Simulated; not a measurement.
# Cr, hcp: geometry optimisation

Theory: DFT, BLYP, plane waves (420 eV) with PAW, scalar-relativistic. (PAW data from PBE, frozen cores regenerated.)

k-point mesh 14×14×8, Fermi-Dirac smearing 0.05 eV, starting moments 1.50 ×2 μB. Cell and atoms relax.

Starting structure:

```
CELL_PARAMETERS angstrom
2.56926 0.00000 0.00000
-1.28463 2.22504 0.00000
0.00000 0.00000 4.19560
ATOMIC_POSITIONS crystal
Cr 0.33333 0.66667 0.25000
Cr 0.66667 0.33333 0.75000
```

What cell does the relaxation end in?

P6_3/mmc with a = 2.504 Å, c = 4.538 Å (c/a = 1.812); 12.32 Å³ per atom against 11.99 at the start (2.7 %).

How much energy does the relaxation gain?

55.1 meV per atom.

Path of the relaxation (the plane waves are chosen anew near the end, which can shift the energy a little):

```
step  E − E(final) (meV/atom)  V (Å³/atom)  P (GPa)  max force (eV/Å)
   0                    55.09       11.993     5.28             0.000
   1                    34.39       12.227     0.83             0.000
   2                     5.02       12.452    -2.87             0.000
   3                     2.91       12.409    -1.87             0.000
   4                     1.95       12.289     0.16             0.000
   5                     1.95       12.299    -0.01             0.000
   6                     0.09       12.299     0.34             0.000
   7                     0.02       12.320     0.04             0.000
   8                     0.02       12.322     0.00             0.000
   9                     0.00       12.322     0.00             0.000
```

Which magnetic state does it end in?

non-magnetic.

The BLYP relaxation behind this (2 atoms in its input) took 28 s of wall time on 2 threads of Intel Xeon Platinum 8488C (Sapphire Rapids). Launch command: `dft run input.yaml --threads 2 --pin off --max-ram 5120MiB --backend cpu --events-out ev --progress --plain --runs-dir out`. The host was shared, and the program was a development build.
